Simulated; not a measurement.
# N started at a second open point in cubic perovskite CsCaF3, 41 atoms, charge +1

Computed with an electronic-structure code, DFT, PBEsol, PAW, plane waves.

Command:

```sh
dft run in.yaml --threads 8 --pin off --max-ram 13300MiB --runs-dir r --events-out ev --progress --plain
```

The input less its lattice and atoms:

```yaml
crystal:
  symmetry: { detect: false }
kpoints:
  mp_grid: { grid: [1, 1, 1], shift: [0.25, 0.25, 0.25] }
hamiltonian:
  xc: pbesol
total_charge: 1
scf:
  occupations: { method: fermi_dirac, width: 0.01 }
relax:
  f_tol: 0.03
  max_steps: 80
  escape_saddle: false
  adjacent_minimum: "off"
output:
  forces: true
  eigenvalues: true
  populations: true
  charged_corrections: { epsilon: 8 }
```

Start:

```
Cs Ca F N
1.0
     8.98883    0.00000    0.00000
     0.00000    8.98883    0.00000
     0.00000    0.00000    8.98883
Cs Ca F N
8 8 24 1
Cartesian
  8.9582 8.9470 8.9705
  8.9765 0.0016 4.4693
  0.0341 4.5039 8.9763
  0.0318 4.5168 4.4942
  4.4993 8.9828 0.0189
  4.4798 8.9743 4.4908
  4.4984 4.4980 8.9696
  4.5269 4.4932 4.4928
  2.2279 2.2365 2.2273
  2.2446 2.2381 6.7634
  2.2492 6.7277 2.2708
  2.2456 6.7545 6.7530
  6.7485 2.2112 2.2431
  6.7231 2.2365 6.7291
  6.7568 6.7449 2.2625
  6.7238 6.7320 6.7292
  2.2441 2.2222 0.0214
  2.2554 2.2406 4.5062
  2.1862 6.7601 8.9727
  2.2604 6.7733 4.5052
  6.7540 2.2956 8.9874
  6.7449 2.2953 4.4844
  6.7313 6.7553 0.0117
  6.7343 6.7263 4.4720
  8.9499 2.2635 2.2668
  8.9831 2.2368 6.7280
  0.0222 6.7324 2.2476
  0.0024 6.7202 6.6954
  4.5061 2.2257 2.2540
  4.5002 2.2525 6.7237
  4.4771 6.7257 2.2625
  4.4783 6.7613 6.7089
  2.2428 0.0128 2.2283
  2.2381 8.9658 6.7533
  2.2493 4.4913 2.2529
  2.2534 4.4619 6.7240
  6.7417 8.9669 2.2200
  6.7587 0.0002 6.7545
  6.6831 4.4717 2.2440
  6.7272 4.5019 6.7585
  4.4805 6.7380 4.5007
```

Steps:

| step | energy less the first (eV) | largest force component (eV/Å) |
| --- | --- | --- |
| start | 0.000 | 1.527 |
| 1 | -0.606 | 0.866 |
| 2 | -1.095 | 1.049 |
| 3 | -1.836 | 1.223 |
| 4 | -2.470 | 1.157 |
| 5 | -2.708 | 0.405 |
| 6 | -2.811 | 0.159 |
| 7 | -2.848 | 0.344 |
| 8 | -2.893 | 0.459 |
| 9 | -2.937 | 0.363 |
| 10 | -3.045 | 0.400 |
| 11 | -3.189 | 0.142 |
| 12 | -3.193 | 0.133 |
| 13 | -3.195 | 0.260 |
| 14 | -3.200 | 0.106 |
| 15 | -3.201 | 0.190 |
| 16 | -3.204 | 0.008 |
| 17 | -3.204 | 0.009 |

A structure on the way, about -2.94 eV from the start:

```
Cs Ca F N
1.0
     8.98883    0.00000    0.00000
     0.00000    8.98883    0.00000
     0.00000    0.00000    8.98883
Cs Ca F N
8 8 24 1
Cartesian
  8.9674 0.0213 8.9802
  8.9723 0.0787 4.4956
  8.9637 4.4665 8.9814
  8.9698 4.4072 4.4925
  4.4973 0.0852 8.9824
  4.5411 0.4574 4.5055
  4.5000 4.4017 8.9839
  4.5505 4.0347 4.5089
  2.2198 2.2460 2.2194
  2.2187 2.2449 6.7664
  2.1910 6.7404 2.1803
  2.2142 6.7387 6.7878
  6.7738 2.2444 2.2130
  6.7765 2.2424 6.7743
  6.7477 6.7381 2.2492
  6.7360 6.7364 6.7285
  2.2087 2.2477 8.9872
  2.1514 2.2432 4.4927
  2.3578 6.7384 8.9832
  2.6896 6.7558 4.4726
  6.7775 2.2429 8.9879
  6.8878 2.2422 4.4933
  6.5892 6.7380 8.9876
  6.5389 6.7272 4.4829
  0.0018 2.2478 2.2086
  0.0027 2.2460 6.7762
  8.9801 6.7376 2.3544
  8.9858 6.7364 6.6180
  4.4957 2.2437 2.1314
  4.4968 2.2415 6.8680
  4.4375 6.7514 2.6323
  4.4489 6.7318 6.4172
  2.2241 8.9675 2.2316
  2.2229 8.9689 6.7464
  2.2309 4.5144 2.2381
  2.2253 4.5090 6.7411
  6.7451 8.9770 2.2216
  6.7531 8.9788 6.7617
  6.7393 4.5003 2.2180
  6.7513 4.4950 6.7655
  4.3246 6.7411 4.4449
```

End:

```
Cs Ca F N
1.0
     8.98883    0.00000    0.00000
     0.00000    8.98883    0.00000
     0.00000    0.00000    8.98883
Cs Ca F N
8 8 24 1
Cartesian
  8.9463 0.0329 8.9471
  8.9570 0.0538 4.5159
  8.9454 4.4519 8.9464
  8.9570 4.4305 4.5149
  4.5154 0.0546 8.9591
  4.5895 0.4392 4.5914
  4.5144 4.4299 8.9589
  4.5952 4.0412 4.5970
  2.2246 2.2457 2.2262
  2.2293 2.2429 6.7615
  2.0524 6.7399 2.0526
  2.2808 6.7378 6.7641
  6.7603 2.2429 2.2307
  6.7908 2.2394 6.7921
  6.7636 6.7378 2.2813
  6.7270 6.7341 6.7271
  2.2131 2.2516 8.9854
  2.1979 2.2391 4.4923
  2.2973 6.7336 8.9319
  2.6488 6.7903 4.3187
  6.7884 2.2411 0.0153
  6.9037 2.2387 4.5108
  6.6660 6.7372 0.0385
  6.8020 6.7254 4.4886
  8.9840 2.2519 2.2146
  0.0140 2.2412 6.7900
  8.9316 6.7336 2.2972
  0.0385 6.7371 6.6671
  4.4910 2.2390 2.1996
  4.5095 2.2391 6.9054
  4.3190 6.7908 2.6444
  4.4880 6.7254 6.7982
  2.2019 8.9487 2.2029
  2.2442 8.9717 6.6793
  2.2235 4.5360 2.2242
  2.2426 4.5039 6.6662
  6.6781 8.9717 2.2450
  6.7656 0.0016 6.7668
  6.6648 4.5039 2.2434
  6.7701 4.4775 6.7712
  4.1742 6.7339 4.1705
```

The run converged.

Time: 2.2 min of wall time on 8 threads of a Neoverse-V1 processor, on a host shared with other runs; peak host memory 1.4 GiB.

Question: How much energy did the relaxation gain, and which atom moved most?

Answer: 3.20 eV in 17 steps, from a start with small random displacements (neighbours that lie too close to an added atom are first pushed off) (the gain also holds any tilting of the ideal host); atom 6 (Cs) moved 0.48 Å, the median atom 0.07 Å (drift of the whole cell removed).

The one k point has no symmetry partners, which can distort the end along one axis.
